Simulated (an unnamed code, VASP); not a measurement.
# C215N (N_C): VASP beside the unnamed code, part 2 of 2

Wanted: the spread between two codes on one cell, functional and k mesh. The cell is taken from a series of runs on this material, whose earlier steps may have relaxed, scaled, displaced or heated it; both programs get it as it stands.

VASP 6.6.1 and the unnamed code.

So far. Step 2 (VASP: single point, LDA): The run ends at a pressure of -0.17 GPa, with forces up to 5.9 eV/Å.

## (3) the unnamed code: single point, LDA

Level of this step: the unnamed code beside VASP: Kohn-Sham DFT, plane waves, LDA (unnamed code).

The unnamed code runs on its default PAW (the set named soft_2) files.

The same cell, functional (in two slightly different forms), mesh and smearing now go to the unnamed code.

Contents of input.yaml:

```yaml
crystal:
  lattice:
    - [10.59518816, 0.0, 0.0]
    - [0.0, 10.59518816, 0.0]
    - [0.0, 0.0, 10.59518816]
  atoms:
    - { symbol: C, position: [-0.00024351483, 4.621785e-05, 0.00024759061] }
    - { symbol: C, position: [-0.00033783051, 0.16678734038, 0.16703166113] }
    - { symbol: C, position: [0.16649722197, -5.079184e-05, 0.16703088847] }
    - { symbol: C, position: [0.1663689256, 0.16665720351, 0.00087532918] }
    - { symbol: C, position: [0.08303182877, 0.0833200631, 0.08386106046] }
    - { symbol: C, position: [0.08287776975, 0.24969472947, 0.25077098129] }
    - { symbol: C, position: [0.24940629599, 0.08316836777, 0.25076910725] }
    - { symbol: C, position: [0.24993951678, 0.25022910413, 0.08443217359] }
    - { symbol: C, position: [-0.00051205018, -0.00022175932, 0.33365689652] }
    - { symbol: C, position: [-0.00123496434, 0.16612873377, 0.50045762701] }
    - { symbol: C, position: [0.16584187803, -0.00094717983, 0.50045660105] }
    - { symbol: C, position: [0.16458370462, 0.16487444153, 0.33426955615] }
    - { symbol: C, position: [0.08197086677, 0.08226213, 0.41711747347] }
    - { symbol: C, position: [0.08165689555, 0.2491564138, 0.58427582671] }
    - { symbol: C, position: [0.24887053396, 0.08194632591, 0.58427816668] }
    - { symbol: C, position: [0.24614762585, 0.24643830499, 0.41799454579] }
    - { symbol: C, position: [-0.00065477739, -0.00036415589, 0.66690495546] }
    - { symbol: C, position: [-0.00065525881, 0.16652780706, 0.83379549024] }
    - { symbol: C, position: [0.16623723338, -0.00036430334, 0.8337964743] }
    - { symbol: C, position: [0.16564168262, 0.16593299891, 0.6674998352] }
    - { symbol: C, position: [0.0825812041, 0.08287242922, 0.75056236132] }
    - { symbol: C, position: [0.08282762371, 0.2498215419, 0.91748527617] }
    - { symbol: C, position: [0.2495334985, 0.08311927902, 0.91748277618] }
    - { symbol: C, position: [0.24886642445, 0.24915715049, 0.7514834802] }
    - { symbol: C, position: [-9.540975e-05, 0.33334245892, 0.00058866543] }
    - { symbol: C, position: [0.00014036656, 0.50003801934, 0.166928842] }
    - { symbol: C, position: [0.16738804891, 0.33333587363, 0.16833414117] }
    - { symbol: C, position: [0.16683468151, 0.49996576623, 0.00068097303] }
    - { symbol: C, position: [0.08371331217, 0.41668039686, 0.08427572763] }
    - { symbol: C, position: [0.08353656065, 0.58312386932, 0.25030843036] }
    - { symbol: C, position: [0.25139707856, 0.41695895198, 0.25278738809] }
    - { symbol: C, position: [0.25054613714, 0.58310425658, 0.08406543913] }
    - { symbol: C, position: [-0.0005933357, 0.33319303812, 0.33371688563] }
    - { symbol: C, position: [-0.00059284298, 0.49971485806, 0.5002407569] }
    - { symbol: C, position: [0.16431666126, 0.33195799761, 0.50147190172] }
    - { symbol: C, position: [0.16668380549, 0.49950415325, 0.33392928688] }
    - { symbol: C, position: [0.08249785104, 0.41612626128, 0.41730468915] }
    - { symbol: C, position: [0.08287708901, 0.58266342355, 0.58373664216] }
    - { symbol: C, position: [0.24614916169, 0.41543892998, 0.58699290239] }
    - { symbol: C, position: [0.25139746283, 0.58064334823, 0.4164705289] }
    - { symbol: C, position: [-0.00123706754, 0.33297607586, 0.66730396972] }
    - { symbol: C, position: [-0.00051352727, 0.49977493311, 0.83365694201] }
    - { symbol: C, position: [0.16583440569, 0.33297739196, 0.83437876564] }
    - { symbol: C, position: [0.16458657518, 0.49916069902, 0.66855902418] }
    - { symbol: C, position: [0.08197081574, 0.41631492109, 0.75117457247] }
    - { symbol: C, position: [0.0832995271, 0.58314170586, 0.91693543118] }
    - { symbol: C, position: [0.24968685421, 0.41648360987, 0.91734453204] }
    - { symbol: C, position: [0.24940667001, 0.58266051559, 0.7502651418] }
    - { symbol: C, position: [0.0002352087, 0.66672015478, -2.613449e-05] }
    - { symbol: C, position: [0.00023826034, 0.8334600065, 0.16671352808] }
    - { symbol: C, position: [0.1670033783, 0.66645159057, 0.16697875263] }
    - { symbol: C, position: [0.16664865462, 0.83323523118, 0.00019637177] }
    - { symbol: C, position: [0.08355894069, 0.74993720787, 0.08349800052] }
    - { symbol: C, position: [0.08330211282, 0.91649709859, 0.25029012607] }
    - { symbol: C, position: [0.25055132781, 0.74936529041, 0.25032510539] }
    - { symbol: C, position: [0.24982760296, 0.91667827223, 0.0836986709] }
    - { symbol: C, position: [0.0001425339, 0.66650379595, 0.33339638199] }
    - { symbol: C, position: [-9.412267e-05, 0.83284707002, 0.50009041818] }
    - { symbol: C, position: [0.16739105536, 0.66509562741, 0.50009911518] }
    - { symbol: C, position: [0.16683719639, 0.83275145174, 0.33346900574] }
    - { symbol: C, position: [0.08371579777, 0.74915799134, 0.41675402113] }
    - { symbol: C, position: [0.08282766389, 0.91595114547, 0.58361215319] }
    - { symbol: C, position: [0.24994069852, 0.74899966142, 0.58320368304] }
[... 36 lines left out ...]
    - { symbol: C, position: [0.49994301356, 0.33509623192, 0.16797871794] }
    - { symbol: C, position: [0.50004268177, 0.50033162137, -0.00019035368] }
    - { symbol: C, position: [0.41677173879, 0.41705898366, 0.08401915132] }
    - { symbol: C, position: [0.42045012705, 0.58615255814, 0.24728303636] }
    - { symbol: C, position: [0.58586186454, 0.42073659362, 0.24728220461] }
    - { symbol: C, position: [0.58411194215, 0.58439960054, 0.08173917655] }
    - { symbol: C, position: [0.33054301298, 0.33082287597, 0.34041087777] }
    - { symbol: C, position: [0.33055288272, 0.49301917839, 0.50260574954] }
    - { symbol: C, position: [0.49272118012, 0.33084702033, 0.50259820868] }
    - { symbol: C, position: [0.51983672604, 0.52011977949, 0.31331542042] }
    - { symbol: "N", position: [0.39729361196, 0.39758706936, 0.43584296861] }
    - { symbol: C, position: [0.4166724686, 0.58065270457, 0.58175613216] }
    - { symbol: C, position: [0.58035846211, 0.41696762634, 0.58175256354] }
    - { symbol: C, position: [0.58586435849, 0.58615607314, 0.41269502074] }
    - { symbol: C, position: [0.33167174417, 0.33196156686, 0.66882440868] }
    - { symbol: C, position: [0.33290323629, 0.4997123698, 0.83373614469] }
    - { symbol: C, position: [0.49942143908, 0.33319481729, 0.83373731156] }
    - { symbol: C, position: [0.49921291856, 0.49950432586, 0.66646008654] }
    - { symbol: C, position: [0.41583556125, 0.41612791065, 0.75064601483] }
    - { symbol: C, position: [0.41650626636, 0.58329895274, 0.91666501727] }
    - { symbol: C, position: [0.58300595174, 0.41679486318, 0.91666402405] }
    - { symbol: C, position: [0.58283887224, 0.58312745652, 0.74961062431] }
    - { symbol: C, position: [0.33346869246, 0.66687818055, -3.726398e-05] }
    - { symbol: C, position: [0.33346973087, 0.8334699182, 0.1665551949] }
    - { symbol: C, position: [0.50037209255, 0.67021198619, 0.16322135954] }
    - { symbol: C, position: [0.49982886907, 0.83446187685, -0.00102804659] }
    - { symbol: C, position: [0.41701953471, 0.75196453153, 0.08146779883] }
    - { symbol: C, position: [0.41650566992, 0.91676961036, 0.25013740918] }
    - { symbol: C, position: [0.58411168651, 0.75169324329, 0.2490346282] }
    - { symbol: C, position: [0.58323247342, 0.91747095722, 0.08301795843] }
    - { symbol: C, position: [0.33481334129, 0.66545003124, 0.33320066637] }
    - { symbol: C, position: [0.33320799256, 0.83261797056, 0.49993582389] }
    - { symbol: C, position: [0.49994388581, 0.66545366649, 0.49833303138] }
    - { symbol: C, position: [0.50004615362, 0.83362618208, 0.33309889128] }
    - { symbol: C, position: [0.41677082548, 0.74941395004, 0.41637556943] }
    - { symbol: C, position: [0.41619345343, 0.91608696168, 0.58345701655] }
    - { symbol: C, position: [0.58281912023, 0.7493720897, 0.58259661511] }
    - { symbol: C, position: [0.58301135536, 0.91677088095, 0.41663790312] }
    - { symbol: C, position: [0.33304507508, 0.66510082092, 0.66575878039] }
    - { symbol: C, position: [0.33305164714, 0.83284483949, 0.83324092854] }
    - { symbol: C, position: [0.49974895484, 0.66650524851, 0.8330032354] }
    - { symbol: C, position: [0.49967548465, 0.83275001196, 0.66630739672] }
    - { symbol: C, position: [0.41638953969, 0.74915766347, 0.74942900352] }
    - { symbol: C, position: [0.41648802411, 0.91694173082, 0.91649366822] }
    - { symbol: C, position: [0.58323112783, 0.75041608321, 0.91596252425] }
    - { symbol: C, position: [0.58285073817, 0.91649848311, 0.74984339611] }
    - { symbol: C, position: [0.66643370642, 0.00052645325, -2.560485e-05] }
    - { symbol: C, position: [0.66616563002, 0.1672946447, 0.16697940131] }
    - { symbol: C, position: [0.83317033429, 0.00052611849, 0.16671294435] }
    - { symbol: C, position: [0.832948267, 0.16693876395, 0.00019555169] }
    - { symbol: C, position: [0.74964799569, 0.08384583086, 0.08349561489] }
    - { symbol: C, position: [0.74907770374, 0.25083611318, 0.2503239552] }
    - { symbol: C, position: [0.91621192609, 0.08359039833, 0.25029437088] }
    - { symbol: C, position: [0.91639001366, 0.2501153186, 0.08369763339] }
    - { symbol: C, position: [0.66621478349, 0.00043234362, 0.33339501483] }
    - { symbol: C, position: [0.66480918178, 0.16768096286, 0.50009622556] }
    - { symbol: C, position: [0.83255541683, 0.00019611597, 0.5000909139] }
    - { symbol: C, position: [0.83246223469, 0.16712355978, 0.33347116165] }
    - { symbol: C, position: [0.74886935128, 0.08400796373, 0.41675397516] }
    - { symbol: C, position: [0.74870741163, 0.25023236046, 0.58320424382] }
    - { symbol: C, position: [0.9156580472, 0.0831197584, 0.58361268629] }
    - { symbol: C, position: [0.91579696237, 0.24997623796, 0.41694973945] }
    - { symbol: C, position: [0.66611259369, -4.701085e-05, 0.66664706402] }
    - { symbol: C, position: [0.6661092189, 0.1667854649, 0.83348264256] }
    - { symbol: C, position: [0.83289608434, 4.644981e-05, 0.83338786226] }
    - { symbol: C, position: [0.83226780358, 0.16665909634, 0.66677614256] }
    - { symbol: C, position: [0.74928005622, 0.08332195909, 0.75011312855] }
    - { symbol: C, position: [0.74944859334, 0.25011669295, 0.91675560599] }
    - { symbol: C, position: [0.91618540053, 0.08333663382, 0.91695631877] }
    - { symbol: C, position: [0.91565960802, 0.24982253721, 0.75031495107] }
    - { symbol: C, position: [0.66658539389, 0.33375766401, -3.445498e-05] }
    - { symbol: C, position: [0.66992502801, 0.50065986402, 0.16321925865] }
    - { symbol: C, position: [0.83318104342, 0.33375732453, 0.1665548603] }
    - { symbol: C, position: [0.83417097558, 0.50011884896, -0.00103119933] }
    - { symbol: C, position: [0.75167316099, 0.41730751868, 0.08146986603] }
    - { symbol: C, position: [0.75140576705, 0.58440229106, 0.24903073758] }
    - { symbol: C, position: [0.91647872892, 0.41679592283, 0.25013427903] }
    - { symbol: C, position: [0.91718107628, 0.58352553998, 0.08301805] }
    - { symbol: C, position: [0.66516248886, 0.33510143507, 0.3332021641] }
    - { symbol: C, position: [0.66516566255, 0.50023382297, 0.49833488997] }
    - { symbol: C, position: [0.8323282595, 0.3335013755, 0.49993557572] }
    - { symbol: C, position: [0.83333713318, 0.50033185382, 0.33309815823] }
    - { symbol: C, position: [0.74912313448, 0.41706255258, 0.41637425235] }
    - { symbol: C, position: [0.74907774594, 0.58310893141, 0.58259472578] }
    - { symbol: C, position: [0.915801478, 0.41648251336, 0.58345655223] }
    - { symbol: C, position: [0.91648160405, 0.58329874655, 0.41663772121] }
    - { symbol: C, position: [0.66480802747, 0.33333449878, 0.66575748295] }
    - { symbol: C, position: [0.66621166413, 0.50003967633, 0.83300028675] }
    - { symbol: C, position: [0.8325562179, 0.33334358812, 0.83324047554] }
    - { symbol: C, position: [0.83246040017, 0.49996518716, 0.66630722824] }
    - { symbol: C, position: [0.74886998433, 0.41667826947, 0.74943048792] }
    - { symbol: C, position: [0.7501263949, 0.58352275413, 0.91596389187] }
    - { symbol: C, position: [0.91665012202, 0.41677750443, 0.91649315404] }
    - { symbol: C, position: [0.91621009392, 0.58314323107, 0.74984262927] }
    - { symbol: C, position: [0.66694610016, 0.66723554271, -0.00103289791] }
    - { symbol: C, position: [0.66694911926, 0.83446607065, 0.16619410198] }
    - { symbol: C, position: [0.83417627501, 0.66723715709, 0.16619617369] }
    - { symbol: C, position: [0.83331028551, 0.83360208322, -0.00016551207] }
    - { symbol: C, position: [0.75020051625, 0.7504944631, 0.08294292062] }
    - { symbol: C, position: [0.75012862957, 0.91747369518, 0.2499117128] }
    - { symbol: C, position: [0.9171823078, 0.75041710664, 0.24991300806] }
    - { symbol: C, position: [0.91657202075, 0.91686117428, 0.08344401137] }
    - { symbol: C, position: [0.66992515708, 0.67021483304, 0.33277505523] }
    - { symbol: C, position: [0.66658834501, 0.83347194669, 0.49967663117] }
    - { symbol: C, position: [0.83318090946, 0.66687777872, 0.4996767697] }
    - { symbol: C, position: [0.83417338992, 0.83446232781, 0.33331649479] }
    - { symbol: C, position: [0.751676201, 0.7519664838, 0.41612492439] }
    - { symbol: C, position: [0.74944722515, 0.91667935993, 0.58331775679] }
    - { symbol: C, position: [0.91638776352, 0.74973680047, 0.58331906841] }
    - { symbol: C, position: [0.91665136583, 0.9169400986, 0.41665669943] }
    - { symbol: C, position: [0.66616540223, 0.66645524271, 0.66614291792] }
    - { symbol: C, position: [0.66643387663, 0.8334589919, 0.83290919067] }
    - { symbol: C, position: [0.83316962637, 0.66672135279, 0.83290829465] }
    - { symbol: C, position: [0.83294681195, 0.833237056, 0.6664917006] }
    - { symbol: C, position: [0.74964696735, 0.74993739454, 0.74958733379] }
    - { symbol: C, position: [0.74970084521, 0.91686185638, 0.91657351303] }
    - { symbol: C, position: [0.91657247943, 0.74999234022, 0.91656917093] }
    - { symbol: C, position: [0.91618850112, 0.91647945405, 0.75009857728] }
  host:
    repeats: [3, 3, 3]
    atoms:
      - { symbol: C, position: [0.0, 0.0, 0.0] }
      - { symbol: C, position: [0.0, 0.5, 0.5] }
      # ... 6 more atoms of the perfect host
total_charge: 1
basis:
  ecutwfc: 420
  xc_grid: 2
hamiltonian:
  xc: lda
kpoints:
  mp_grid: { grid: [1, 1, 1] }
scf:
  occupations: { method: fermi_dirac, width: 0.01 }
  max_iter: 60
output:
  forces: true
  charged_corrections:
    epsilon: 5.87
    static_epsilon: 5.87
    defect_position: [0.416667, 0.416667, 0.416667]
checkpoint:
  read: "../qp1.relax_smeared.run"
  write: "../cc1.qp1.lm0.6.run"
  compress: false
  write_wavefunctions: false
  write_every: 100000
```

The run is started by

```bash
> dft run input.yaml --threads 4 --pin off --max-ram 18841MiB --backend cpu --events-out ev --progress --plain --runs-dir out
```

Numbers of over 12 decimals in the logs are rounded to 6 here.

The program printed:

```text
Warning: at least one further symmetry operation maps every atom of the structure, as the run holds it, onto an atom to within 1.40e-5 (fractional), and is not used: to satisfy it, and what else the atoms miss by up to 2.00e-5, twice crystal.symmetry.tolerance (1.0e-5), an atom would have to move by the tolerance or more, and atoms are only ever moved by less. The run uses 1 unitary operations. The run imposes no operation that its atoms and lattice do not hold. Figures that only the operations left out would make equal are not made equal, and some can differ by far more than the structure misses those operations by: [rest of the remark cut]
Warning: checkpoint.read: the run can stay near the saved state's solution: 216 site(s) moved relative to the saved geometry (max |Δs| = 1.959e-2 fractional); the SCF starts from the saved state under `checkpoint.density_extrapolation: transplant`, in force with no word given; its orbitals are not used off its sites. A run without `checkpoint.read` takes nothing of the state. A lower free energy from it at the same positions (and U, V and field ramp, if any) shows a solution that this start missed, and an equal or higher one rules none out (checkpoint.read, Limitations, in the input reference)
Engine: dft, aarch64-unknown-linux-gnu
Pseudopotentials: kind: paw
Pseudopotential: C, paw, valence charge 4, recommended cutoff 420 eV (normal), C.paw
Pseudopotential: N, paw, valence charge 5, recommended cutoff 420 eV (normal), N.paw
Functional definition: SPW92
  exchange = slater_x
  correlation = pw_c
Crystal: 216 atoms, lattice volume = 1189.395 Å³
Basis set: ecut = 420 eV, 23127 PW (Γ), exchange–correlation on 144×144×144 points (8 copies of the dense FFT grid, shifted against one another)
[...]
SCF iter   4: F=—  HF=-52626.230292 eV  |F-HF|=—  |Δ(HF+E_count)|=   4.40e-3  Δρ=2.92e-4  dr2=1.73e-3  ethr=2.10e-6  ⟨swp⟩=3.0  Hψ=1181  notcnv=0  defer=42
SCF iter   5: F=—  HF=-52626.229982 eV  |F-HF|=—  |Δ(HF+E_count)|=   3.10e-4  Δρ=7.03e-5  dr2=6.94e-5  ethr=2.00e-7  ⟨swp⟩=2.0  Hψ=872  notcnv=0  defer=12
automatic band count: iteration 5 solves 500 bands in place of 648: the levels show a gap, and the empty bands left out lie too high to hold charge; the band table lists the bands solved (type scf.n_extra_bands for more)
[...]
atom 149  C      0.00468073     0.00092269    -0.00397093
  atom 150  C     -0.04631309    -0.01280718    -0.15440490
  atom 151  C     -0.01589973     0.01002114    -0.02329658
  atom 152  C      0.00535785    -0.01946593    -0.02281536
  atom 153  C     -0.00516486     0.01616120     0.00447396
  atom 154  C      0.06090494     0.01568942     0.08973731
  atom 155  C     -0.00541776     0.01805282     0.02112109
  atom 156  C      0.00111055     0.02049817     0.06602042
[...]
atom 213  C      0.00517965     0.00459833    -0.00018443
  atom 214  C     -0.00242301    -0.00671246     0.00633868
  atom 215  C     -0.00774028    -0.00367588     0.00870678
  atom 216  C     -0.00023179    -0.00050929     0.00255836
  max |Σ_I F_I| component: 6.64e-5 eV/Å
--- Charged-cell corrections in eV (Makov–Payne, q = +1.000 e, ε = 5.870) ---
  F (periodic)     = -52626.231900  (uncorrected; the corrections below are reported, never added to it)
  E_corr1          = +0.328458  (monopole, q²α_M/2εL)
  F Makov-Payne    = -52625.903442  (F + E_corr1; no measured alignment; for a localised charge, not one spread in a band: unchecked)
  no potential alignment in this run, which stands beside a crystal: run the host's input off dft write-host-input, and read the two finished runs by dft place-levels (neither reads a slab, a wire or a sheet, whose cell leaves a vacuum)
--- Band table (eV) ---
  k-point 0: bands = [... 428 lower, 12.3585, 13.5908, 13.5909, 13.6427, 14.3730, 17.7263, 17.7366, 17.7368, ... 64 higher]
```

Run time: 28 s. Hardware: 4 threads of Arm Neoverse V2, shared host; peak memory 2 GiB.

Reading the cycles: dr2 is the Hartree energy of the density residual (eV), the measure of convergence; HF is the Harris–Foulkes estimate of the energy, which meets the free energy F at convergence.

## (4) Side by side

Known differences besides the potentials themselves: the two LDA forms differ slightly; the cutoff is 420 eV in the unnamed code and 520 eV in VASP (PREC = Accurate, projectors in real space); VASP's log shows a relativistic correction to its local exchange, the unnamed code's none. Total energies have different zeros and are not compared.

Compared:

```
              quantity  unnamed  VASP  difference
gap on the k mesh (eV)   0.730  0.741      -0.011
```

Forces on 7 of the 216 atoms, those with the largest forces and the largest differences (eV/Å; atoms numbered as in POSCAR):

```
atom         unnamed x, y, z            VASP x, y, z
C102   -1.239, -0.133, 0.131   -1.260, -0.131, 0.122
C103   -0.130, -1.239, 0.131   -0.132, -1.257, 0.123
C105  -0.671, -0.667, -1.351  -0.687, -0.687, -1.390
C106    -0.676, 1.353, 0.668    -0.694, 1.393, 0.692
C107    1.356, -0.676, 0.671    1.397, -0.694, 0.693
C108   -2.328, -2.325, 2.324   -2.344, -2.338, 2.344
N216    3.381, 3.381, -3.380    3.401, 3.401, -3.400
```

The forces differ by 5.5 meV/Å r.m.s., which is 1.7 % of the r.m.s. force of 0.331 eV/Å (both taken over all components). A gap on the mesh is an upper bound, since the band edges may lie between its points. The cell carries a charge of +1 e against a uniform background, so its pressure also hangs on how the neutralising background is counted, and in a defect's cell a gap may be the spacing between its levels.

## (5) What came out

- r.m.s. force difference (single point, LDA): 1.7 % of the r.m.s. force

In words: The r.m.s. force difference is 1.7 % of the r.m.s. force (single point, LDA), within the 3 % picked in this series as the mark of a large difference. How closely two codes agree says nothing of how well the functional describes the real material.

[Lines on the potential files, build, host, timing and source positions are cut from VASP's logs without a mark.]

[Logs are printed without paths, hosts, clocks, repeated set-up lines and the standing remarks that a program may print on its own settings, such as how far it seeks lower states.]

[Hosts, paths, dates, database ids (printed as entryN), source tags and the programs' standing remarks are cut or masked in the printed files.]

[VASP runs that did not converge can be left out without a line of their own.]
